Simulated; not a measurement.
# MgZnO2: a closer look at a trial structure

The task, for MgZnO2: see how the gap depends on the functional.

Method: DFT PBE, scalar-relativistic, plane waves, PAW, unless a step names another level, in the unnamed code.

1 further run of the same task is left out (set aside as unsound or not needed).

### 1 Starting point

It takes space group P-4m2 (No. 115, tetragonal). The conventional cell has a = 3.281 Å, b = 3.281 Å, c = 4.550 Å, α = 90.00°, β = 90.00°, γ = 90.00°. Mg (site symmetry -4m2) is surrounded by 4 O at 1.99 Å. Zn (site symmetry -4m2) is surrounded by 4 O at 2.01 Å. O (site symmetry 2mm) has 2 Mg at 1.99 Å and 2 Zn at 2.01 Å as nearest neighbours.

Coordinates:

```
Mg Zn O
1.0
     3.28115    0.00000    0.00000
     0.00000    3.28115    0.00000
     0.00000    0.00000    4.54964
Mg Zn O
1 1 2
Direct
  0.50000 0.50000 0.50000
  0.00000 0.00000 0.00000
  0.50000 0.00000 0.25395
  0.00000 0.50000 0.74605
```

The cell was relaxed beforehand at this level, from a generated guess; it is a trial structure. At a tolerance of 0.02 Å it has space group P-4m2 (No. 115); it has 12.25 Å³/atom, an uncorrected energy of -2.01 eV/atom over the elements and, on its mesh, gap 1.90 eV.

### 2 The same geometry with HSE06

input.yaml

```yaml
crystal:
  lattice:
    - [3.2811505544, 0.0, 0.0]
    - [0.0, 3.2811505544, 0.0]
    - [0.0, 0.0, 4.5496366037]
  atoms:
    - { symbol: Mg, position: [0.5, 0.5, 0.5] }
    - { symbol: Zn, position: [0.0, 0.0, 0.0] }
    - { symbol: O, position: [0.5, 0.0, 0.2539454842] }
    - { symbol: O, position: [0.0, 0.5, 0.7460545158] }
basis:
  ecutwfc: 420
kpoints:
  mp_grid: { grid: [6, 6, 4] }
  band_path:
    path:
      - [[0.0, 0.0, 0.0], [0.0, 0.5, 0.0], [0.5, 0.5, 0.0], [0.0, 0.0, 0.0], [0.0, 0.0, 0.5], [0.0, 0.5, 0.5], [0.5, 0.5, 0.5], [0.0, 0.0, 0.5]]
      - [[0.0, 0.5, 0.0], [0.0, 0.5, 0.5]]
      - [[0.5, 0.5, 0.0], [0.5, 0.5, 0.5]]
    npoints: 4
hamiltonian:
  xc: hse06
scf:
  occupations: { method: gaussian, width: 0.02 }
output:
  forces: true
  stress: true
  eigenvalues: true
  populations: true
  dos: { projected: true, de: 0.02 }
  bader: false
  write_density: true
  write_potential: true
  elf: true
  volumetric_format: npy
```

Run with:

```sh
$ dft run input.yaml --threads 1 --pin off --max-ram 2560MiB --backend cpu --events-out ev --progress --plain --runs-dir out
```

What it wrote:

```text
Warning: output.stress: scf.convergence.dr2_threshold = 1e-7 eV (the SCF's general default) is looser than the 4e-10 eV advised for a printed stress (1e-10 eV for each atom of the cell: 4). What an SCF threshold leaves in a stress goes as its square root, and in the free energy as the threshold itself, and one threshold admits the most on a small cell: of the crystals measured, under no hybrid functional and no lock of the moments, on runs that ended without the residual-converged pass, on stresses that held no estimate of that error, the worst erred by over 100 MPa in a component at 1e-7 eV an atom and by under 5 at 1e-10. Set scf.convergence.dr2_threshold to 4e-10 eV or tighter. The threshold is an SCF's pass mark: one that does not reach it within its budget of iterations ends unconverged, or closes short of it on a stop that the run arms, and scf.convergence.dr2_threshold's page says what that costs each kind of run
Warning: output.stress: scf.exx.energy_threshold = 1e-6 eV is looser than the 4e-8 eV advised for a stress under a hybrid functional (1e-8 eV for each atom of the cell: 4). Every SCF of the exchange loop can meet its threshold on dr2 while the loop round them stops early: no threshold on dr2 bounds what that leaves in the stress. Set scf.exx.energy_threshold to 4e-8 eV or tighter. The threshold is the loop's pass mark: a loop that does not reach it within its budget of cycles ends unconverged, and scf.exx.energy_threshold's page has the law
Warning: RAYON_NUM_THREADS=1 ignored (pool sized by the plan → 1); use --threads N
Engine: dft, x86_64-unknown-linux-gnu
Pseudopotentials: kind: paw
Pseudopotential: Mg, paw, valence charge 10, recommended cutoff 420 eV (normal), Mg.paw
Pseudopotential: Zn, paw, valence charge 12, recommended cutoff 420 eV (normal), Zn.paw
Pseudopotential: O, paw, valence charge 6, recommended cutoff 420 eV (normal), O.paw
Functional definition: HSE06
  parameter a = 0.25
  parameter omega = 0.11/bohr
  exchange = pbe_x - a*pbe_x_sr(omega) + a*exact_x_sr(omega)
  correlation = pbe_c
Crystal: 4 atoms, lattice volume = 48.981 Å³
Basis set: ecut = 420 eV, 983 PW (Γ), exchange–correlation on 48×48×64 points (8 copies of the dense FFT grid, shifted against one another)
Bands: 21, of which v1, the nominal top of the filled ones, is band 17 counted from 1 (16 counted from 0)
Symmetry: 8 space group operations
Space group: P-4m2 (ITA 115), of the structure as read, at distance tolerance 3.7e-5 Å
k-points: 30 of 144 (time reversal used)
Non-local potential: Mg, projectors of the file, l = 0: 3, l = 1: 2, l = 2: 1
Non-local potential: Zn, projectors of the file, l = 0: 2, l = 1: 2, l = 2: 3, l = 3: 1
Non-local potential: O, projectors of the file, l = 0: 2, l = 1: 2, l = 2: 1
PAW form: soft (Blöchl's): semilocal exchange-correlation on the pseudo side does not see the compensation charge
PAW frozen core: Mg, regenerated for the run's functional, and the local potential with it (the file was generated under x = pbe(κ = 0.804, μ = 0.2195149727645171), c = pbe(β = 0.06672455060314922))
PAW frozen core: Zn, regenerated for the run's functional, and the local potential with it (the file was generated under x = pbe(κ = 0.804, μ = 0.2195149727645171), c = pbe(β = 0.06672455060314922))
PAW frozen core: O, regenerated for the run's functional, and the local potential with it (the file was generated under x = pbe(κ = 0.804, μ = 0.2195149727645171), c = pbe(β = 0.06672455060314922))
PAW one-centre angular grid: Mg, 110 points (default); XC on 96 Gauss nodes
PAW one-centre angular grid: Zn, 590 points (default); XC on 64 Gauss nodes
PAW one-centre angular grid: O, 110 points (default); XC on 96 Gauss nodes
Initial density: superposition of atomic densities (neutral atoms: chi_scale 0, normalization atom), corrected by the library's trained network
Initial wavefunctions: pseudopotential atomic-orbital guess
Functional: x = pbe(κ = 0.804, μ = 0.2195149727645171), c = pbe(β = 0.06672455060314922), warm-up for x = pbe(κ = 0.804, μ = 0.2195149727645171) + 0.25 (exact − pbe) at short range (hse, ω = 0.20786987370883472 Å⁻¹), c = pbe(β = 0.06672455060314922); HSE06 as pw.x's `hse` composes it (authors' and Libxc's form: `xc: wpbeh`)
SCF iter   1: F=—  HF=-6380.828574 eV  |F-HF|=—  |Δ(HF+E_count)|=         —  Δρ=1.81e-3  dr2=1.46e-3  ethr=1.77e-3  ⟨swp⟩=10.5  Hψ=2953  notcnv=0
preconditioner: auto → none  [insulator: Δε(μ)=1.912 eV  Ē_g=13.141 eV  σ=0.020 eV  W_gap=1.00  n_scr=14 (ndim 8)  ℏωp=27.1 eV  f_vac=0.017  D(μ)=0.00/eV (n_scr^D=0)]
SCF iter   2: F=—  HF=-6380.828438 eV  |F-HF|=—  |Δ(HF+E_count)|=   1.36e-4  Δρ=1.59e-3  dr2=8.06e-4  ethr=4.31e-6  ⟨swp⟩=4.9  Hψ=2226  notcnv=0  defer=12
iter 3 solved again at ethr=5.02e-8 eV; its pass at ethr=2.37e-6 eV (dr2=1.71e-5 eV) is discarded
SCF iter   3: F=-6380.828144 eV  HF=-6380.828135 eV  |F-HF|=9.13e-6  |Δ(HF+E_count)|=   3.03e-4  Δρ=3.09e-4  dr2=1.71e-5  ethr=5.02e-8  ⟨swp⟩=2.6  Hψ=2777  notcnv=0
SCF 1 stopped early in 3 iterations: F = -6380.828144 eV  dr2 = 1.71e-5
Initial density: handed on by an earlier stage of this run
Initial wavefunctions: those handed on with the density
Functional: x = pbe(κ = 0.804, μ = 0.2195149727645171) + 0.25 (exact − pbe) at short range (hse, ω = 0.20786987370883472 Å⁻¹), c = pbe(β = 0.06672455060314922); HSE06 as pw.x's `hse` composes it (authors' and Libxc's form: `xc: wpbeh`)
Exchange kernel: α = 0.2500, screened, ω = 0.2079 Å⁻¹, Wigner–Seitz truncation, v(0) = 1044.2932 eV·Å³, q-mesh 6×6×4, nearest image of the exchange supercell L = 18.20 Å, pair-density grid 18×18×25, without the augmentation charges, whose exchange is taken in its separable form by FFT convolution over the k-point mesh (sized by the pseudopotential files, 24×24×32 at the most), smooth part of the exact exchange by density-matrix convolution
Frozen-core exchange: fock
SCF iter   1: F=—  HF=-6380.821872 eV  |F-HF|=—  |Δ(HF+E_count)|=         —  Δρ=1.93e-2  dr2=1.04e-1  ethr=5.02e-7  ⟨swp⟩=8.0  Hψ=3294  notcnv=0
preconditioner: auto → none  [insulator: Δε(μ)=3.606 eV  Ē_g=15.875 eV  σ=0.020 eV  W_gap=1.00  n_scr=14 (ndim 8)  ℏωp=27.1 eV  f_vac=0.016  D(μ)=0.00/eV (n_scr^D=0)]
SCF iter   2: F=—  HF=-6380.789685 eV  |F-HF|=—  |Δ(HF+E_count)|=   3.22e-2  Δρ=4.45e-3  dr2=6.44e-3  ethr=5.02e-7  ⟨swp⟩=5.0  Hψ=2633  notcnv=0
SCF iter   3: F=—  HF=-6380.801192 eV  |F-HF|=—  |Δ(HF+E_count)|=   1.15e-2  Δρ=4.60e-3  dr2=5.40e-3  ethr=5.02e-7  ⟨swp⟩=5.0  Hψ=2421  notcnv=0
SCF iter   4: F=—  HF=-6380.800167 eV  |F-HF|=—  |Δ(HF+E_count)|=   1.03e-3  Δρ=1.68e-3  dr2=6.72e-4  ethr=5.02e-7  ⟨swp⟩=4.0  Hψ=1879  notcnv=0
SCF iter   5: F=—  HF=-6380.800923 eV  |F-HF|=—  |Δ(HF+E_count)|=   7.56e-4  Δρ=8.52e-4  dr2=2.35e-4  ethr=5.02e-7  ⟨swp⟩=4.0  Hψ=1830  notcnv=0  defer=1
SCF iter   6: F=—  HF=-6380.800847 eV  |F-HF|=—  |Δ(HF+E_count)|=   7.54e-5  Δρ=3.22e-4  dr2=5.37e-5  ethr=5.02e-7  ⟨swp⟩=3.8  Hψ=1582  notcnv=0
SCF iter   7: F=-6380.800832 eV  HF=-6380.800833 eV  |F-HF|=9.35e-7  |Δ(HF+E_count)|=   1.42e-5  Δρ=4.56e-5  dr2=1.04e-6  ethr=1.32e-7  ⟨swp⟩=3.0  Hψ=1341  notcnv=0
SCF 2 stopped early in 7 iterations: F = -6380.800832 eV  dr2 = 1.04e-6
  Residual-converged pass: ⟨swp⟩=4.0  Hψ=2012  notcnv=0  max |occ|·‖R‖ = 6.4e-6 eV (tolerance 6.7e-6 eV)  dr2=9.55e-7  dr2_onsite=1.19e-7  max |Δocc| = 0.0e0
hybrid outer 1: dexx = +1.690e-2 eV, tail = 8.16e-5 eV
Exchange kernel: α = 0.2500, screened, ω = 0.2079 Å⁻¹, Wigner–Seitz truncation, v(0) = 1044.2932 eV·Å³, q-mesh 6×6×4, nearest image of the exchange supercell L = 18.20 Å, pair-density grid 18×18×25, without the augmentation charges, whose exchange is taken in its separable form by FFT convolution over the k-point mesh (sized by the pseudopotential files, 24×24×32 at the most), smooth part of the exact exchange by density-matrix convolution
Frozen-core exchange: fock
SCF iter   1: F=—  HF=-6380.800090 eV  |F-HF|=—  |Δ(HF+E_count)|=         —  Δρ=1.09e-4  dr2=4.43e-6  ethr=1.20e-6  ⟨swp⟩=4.2  Hψ=1388  notcnv=0
preconditioner: auto → none  [insulator: Δε(μ)=3.562 eV  Ē_g=15.686 eV  σ=0.020 eV  W_gap=1.00  n_scr=14 (ndim 8)  ℏωp=27.1 eV  f_vac=0.034  D(μ)=0.00/eV (n_scr^D=0)]
SCF iter   2: F=—  HF=-6380.800091 eV  |F-HF|=—  |Δ(HF+E_count)|=   7.68e-7  Δρ=1.57e-5  dr2=2.41e-7  ethr=9.07e-9  ⟨swp⟩=4.0  Hψ=1917  notcnv=0
SCF iter   3: F=—  HF=-6380.800092 eV  |F-HF|=—  |Δ(HF+E_count)|=   1.13e-6  Δρ=1.63e-5  dr2=7.96e-8  ethr=1.87e-10  ⟨swp⟩=4.1  Hψ=2164  notcnv=0  defer=2
SCF iter   4: F=—  HF=-6380.800092 eV  |F-HF|=—  |Δ(HF+E_count)|=   2.49e-8  Δρ=2.33e-6  dr2=4.71e-9  ethr=1.87e-10  ⟨swp⟩=3.0  Hψ=1306  notcnv=0  defer=1
SCF iter   5: F=-6380.800092 eV  HF=-6380.800092 eV  |F-HF|=2.46e-9  |Δ(HF+E_count)|=   2.40e-8  Δρ=3.16e-6  dr2=2.62e-9  ethr=3.85e-12  ⟨swp⟩=4.2  Hψ=1956  notcnv=0  defer=2
SCF 3 converged in 5 iterations: F = -6380.800092 eV  dr2 = 2.62e-9
  Residual-converged pass: ⟨swp⟩=3.0  Hψ=1274  notcnv=0  max |occ|·‖R‖ = 6.2e-7 eV (tolerance 6.3e-7 eV)  dr2=2.61e-9  dr2_onsite=9.97e-10  max |Δocc| = 0.0e0
hybrid outer 2: dexx = +1.133e-6 eV, tail = 3.13e-8 eV, Δε = 4.77e-3 eV (about 1.35e-4 eV left of the loop's levels), ΔF = 8.44e-4 eV/Å (tail 2.98e-4)
NSCF: frozen V_eff on 39 k-points
hybrid SCF converged: 2 outer / 12 inner (+3 warm-up), last move |dexx| = 1.13e-6 eV, tail = 3.13e-8 eV
Stability not checked: this state was not tested for a lower state beside it, because the functional holds exact exchange (a hybrid, or Hartree-Fock), whose exchange loop this test does not read (fock_operator; see scf.lower_state_search)
Free energy (F): -6380.800092 eV
Frozen-core exchange: fock
Harris-Foulkes:  -6380.800092 eV  (|F-HF|=2.46e-9)
Internal energy: -6380.800092 eV  (E = F + TS)
E sigma→0 (E₀):  -6380.800092 eV
Fermi energy:    6.225575 eV
--- Per-component energies (eV) ---
  E_band       = -398.569893
  E_kinetic    = 560.362928
  E_local      = -3923.310824  (includes V_loc(G=0)·N_el)
  E_nonlocal   = 811.519310
  E_hartree    = 1515.030437
  E_xc         = -250.918021
  E_vxc        = -221.753361  (∫ρ·V_xc dr)
  E_exx        = -132.498811  (= α·E_x^exact, valence–valence)
  E_paw        = -2373.877357  (= ΣΔE_a)
  E_vpaw       = -390.458153  (= ΣTr[D̂ρ^β])
  E_aug_tail   = 0.004502  (compensation charges beyond the density's cutoff)
  E_ewald      = -2587.664722
  E_core_change = 0.552466  (= ΣΔE_core)
  E_smearing   = -0.000000  (= −TS)
  E_closure    = 0.000000  (closes the sum)
  Σ components = -6380.800092   (vs F -6380.800092, Δ=0.00e0)
--- Forces (eV/Å), atoms counted from 1 ---
  atom   1  Mg     0.00000000     0.00000000     0.00000000
  atom   2  Zn     0.00000000     0.00000000     0.00000000
  atom   3  O     -0.00000000     0.00000000    -0.05017912
  atom   4  O     -0.00000000     0.00000000     0.05017912
  max |Σ_I F_I| component: 3.47e-18 eV/Å
--- Stress (GPa, compression-positive) ---
       -4.038478       0.000000      -0.000000
        0.000000      -4.038478       0.000000
       -0.000000       0.000000      -3.734988
  P = ⅓ Tr σ = -3.9373 GPa (-39.373 kbar)
--- Band table (eV; the first three rows and the last of 30) ---
  k-point 0: bands = ["-72.2203", "-37.1339", "-37.1193", "-37.1193", "-13.8923", "-12.9944", "-1.3042", "-1.3042", "-1.2860", "-1.1480", "-0.5987", "1.3295", "2.6670", "2.6670", "4.3324", "4.4445", "4.4445", "8.0066", "11.7902", "17.1196", "18.1922"]
  k-point 1: bands = ["-72.2203", "-37.1340", "-37.1193", "-37.1193", "-13.7641", "-13.1289", "-1.4013", "-1.3236", "-1.3236", "-1.0956", "-0.5984", "1.4751", "2.8143", "2.8143", "3.6788", "4.3002", "4.3002", "9.1558", "11.8758", "17.4926", "17.9461"]
  k-point 2: bands = ["-72.2203", "-37.1341", "-37.1193", "-37.1193", "-13.4518", "-13.4476", "-1.4836", "-1.3428", "-1.3428", "-1.0701", "-0.5981", "1.6596", "2.9963", "2.9963", "3.1296", "4.1207", "4.1207", "10.8429", "11.2345", "17.9408", "18.8670"]
  k-point 29: bands = ["-72.2186", "-37.1382", "-37.1382", "-37.1288", "-13.0143", "-13.0143", "-1.2844", "-0.9480", "-0.8351", "-0.6482", "-0.6482", "1.2062", "1.8542", "1.8994", "2.3930", "2.3930", "2.6560", "13.5745", "13.5745", "15.9483", "17.3579"]
--- Löwdin populations: 4 sites ---
  site symbol       q [e]
     0     Mg      8.4288
     1     Zn     10.5513
     2      O      7.3583
     3      O      7.3583
  spilling = 0.008922 (of n_electrons = 34.000000)
```

Wall time 11 min (1 thread of Intel Xeon at 2.70GHz, shared host); peak memory 1.6 GiB.

Site by site:

```
atom  Löwdin electrons
 Mg1              8.43
 Zn2             10.55
  O3              7.36
  O4              7.36
```

The Löwdin counts miss 0.30 of the 34 electrons, which the atomic orbitals do not span, so they are no charges.

bands.tsv at the labelled points (eV, zero at the valence-band top; the bands nearest the gap):

```tsv
point	band 14	band 15	band 16	band 17	band 18	band 19
Γ	-1.78	-0.11	0.00	0.00	3.56	7.35
X	-1.78	-1.34	-0.92	-0.40	8.27	8.74
M	-1.64	-1.61	-1.61	-1.51	7.32	7.32
Γ	-1.78	-0.11	0.00	0.00	3.56	7.35
Z	-1.45	-1.32	-0.32	-0.32	6.40	6.79
R	-0.92	-0.78	-0.32	-0.31	7.90	9.48
A	-2.54	-2.05	-2.05	-1.79	9.13	9.13
Z	-1.45	-1.32	-0.32	-0.32	6.40	6.79
X	-1.78	-1.34	-0.92	-0.40	8.27	8.74
R	-0.92	-0.78	-0.32	-0.31	7.90	9.48
M	-1.64	-1.61	-1.61	-1.51	7.32	7.32
A	-2.54	-2.05	-2.05	-1.79	9.13	9.13
```

Highest filled and lowest empty level along the path:

```
distance (1/Å)  highest filled (eV)  lowest empty (eV)
          0.00                 0.00               3.56
          0.96                -0.40               8.27
          1.91                -1.51               7.32
          3.27                 0.00               3.56
          3.96                -0.32               6.40
          4.92                -0.31               7.90
          5.87                -1.79               9.13
          7.23                -0.32               6.40
          7.75                -0.33               7.97
          8.26                -1.72               8.11
```

States per cell in windows of 1 eV, from dos.tsv and pdos.tsv (zero at the valence-band top):

```
from  to  total  Zn 4s  Zn 3d  O 2p
  -5  -4   0.30   0.03   0.15  0.12
  -4  -3   2.39   0.29   0.23  1.73
  -3  -2   1.68   0.02   0.14  1.36
  -2  -1   4.42   0.02   0.34  3.88
  -1   0   3.34   0.00   0.35  2.90
   0   1   0.00   0.00   0.00  0.00
   1   2   0.00   0.00   0.00  0.00
   2   3   0.00   0.00   0.00  0.00
   3   4   0.00   0.00   0.00  0.00
   4   5   0.06   0.02   0.00  0.01
   5   6   0.20   0.07   0.00  0.04
   6   7   0.41   0.16   0.00  0.08
   7   8   0.97   0.32   0.00  0.14
   8   9   1.39   0.23   0.00  0.13
```

Below -5 eV lie 22 or so more states.

Density in a lattice plane of the grid's cell (edges 3.28 and 4.55 Å, at 0.000 of the third edge), which holds Zn and O.

Values in e/Å³, 12 rows by 8 columns:
```
10.93  2.91  0.43  0.11  0.07  0.11  0.43  2.91
 0.90  0.52  0.17  0.06  0.04  0.06  0.17  0.52
 0.17  0.13  0.07  0.04  0.03  0.04  0.07  0.13
 0.07  0.06  0.04  0.03  0.03  0.03  0.04  0.06
 0.04  0.04  0.04  0.06  0.07  0.06  0.04  0.04
 0.03  0.04  0.08  0.17  0.23  0.17  0.08  0.04
 0.04  0.06  0.21  0.68  1.12  0.68  0.21  0.06
 0.07  0.12  0.52  2.47  4.75  2.47  0.52  0.12
 0.17  0.23  0.79  4.04  7.19  4.04  0.79  0.23
 0.90  0.57  0.66  2.33  4.26  2.33  0.66  0.57
10.93  2.86  0.57  0.64  0.86  0.64  0.57  2.86
46.59  8.91  0.65  0.22  0.20  0.22  0.65  8.91
```
Columns run along the first of these edges and rows up along the second, over one cell in 8 and 12 even steps from the bottom left corner. Atoms in the plane (fractional): Zn at (0.00, 0.00), O at (0.50, 0.25).

ELF in the same plane.

Ten even steps from ' ' (0.00) to '@' (0.82):
```
        ......................      
      ..::......      ......::..    
..............          ............
............              ..........
........                      ......
                                    
                                    
                ......              
          ....::------::....        
        ..::==++**##**++==::..      
      ..--++##%%@@@@@@%%##++--..    
    ..::++##%%@@@@@@@@@@%%##++::..  
    ..==**%%@@@@@@@@@@@@@@%%**==..  
  ..::==##@@@@%%**++**%%@@@@##==::..
......--##@@@@##++--++##@@@@##--....
......::++%%@@%%##**##%%@@%%++::....
........--**%%@@@@@@@@@@%%**--......
      ....--**%%@@@@@@%%**--....    
        ....--++######++--....      
        ......::--==--::......      
```
Columns run along the first of these edges and rows up along the second, over one cell in 18 and 20 even steps from the bottom left corner. Atoms in the plane (fractional): Zn at (0.00, 0.00), O at (0.50, 0.25).

Both are smooth fields of the valence electrons: close to the nuclei they are not physical.

The highest ELF values outside the cores: 0.85 on the O–Mg line, 0.7 Å from O; 0.85 in the shell around O, 0.7 Å from O.

(Continued in part 2 of 2.)
